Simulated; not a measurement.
A trial structure of Si was built thus: 4-connected net of one element (P-4m2, No. 115). Lengths were set from tabulated atomic sizes, so they are only a guess.

Space group P-4m2 (No. 115). a = 4.973 Å, b = 4.973 Å, c = 4.618 Å, α = 90.00°, β = 90.00°, γ = 90.00°
```csv
atom,site,symmetry,x,y,z
Si,4j,.m.,0.0000,0.2696,0.6194
Si,1a,-4m2,0.0000,0.0000,0.0000
```

The calculation used an electronic-structure code, DFT PBE, scalar-relativistic, plane waves, PAW. Cutoff 420 eV, Gaussian smearing, Γ-centred meshes. Cell and atoms relax first on a coarse mesh and then on a converged one. In between, the cell is made exact in the group found at 0.06 Å. The steps can't lower the symmetry of their start. No spin polarisation.

A guess keeps its type if space group and coordination stay and the shape of the cell changes little (axis ratios within about 15 %, angles within 6°); the volume may change.

Problem. Does this structure survive the relaxation?

Solution. It keeps its type. The symmetry stays P-4m2 (No. 115). The volume per atom grows by 19.6 %, from 22.8 to 27.3 Å³. The shortest distance goes from 2.19 Å (Si–Si) to 2.35 Å (Si–Si). The ratio c/a of the conventional cell changes by a factor of 1.01. Counting neighbours within 15 % of an atom's shortest distance, the start has Si 4 and the end Si 4.

The last run used a 6×6×6 mesh for its 5-atom cell and Gaussian smearing of 0.02 eV. Symmetry constrained the relaxation, so the result can be a saddle point.

Wall-clock times with 5 atoms in the input, where recorded: PBE single point, 3.3 s; PBE cell relaxation (2 runs), 23 to 36 s each. They ran on one thread of Arm Neoverse V1. Launch command: `dft run input.yaml --threads 1 --pin off --max-ram 2560MiB --backend cpu --events-out ev --progress --plain --runs-dir out`. Each time covers all that its run computed. The hosts were shared, and the program was a development build.
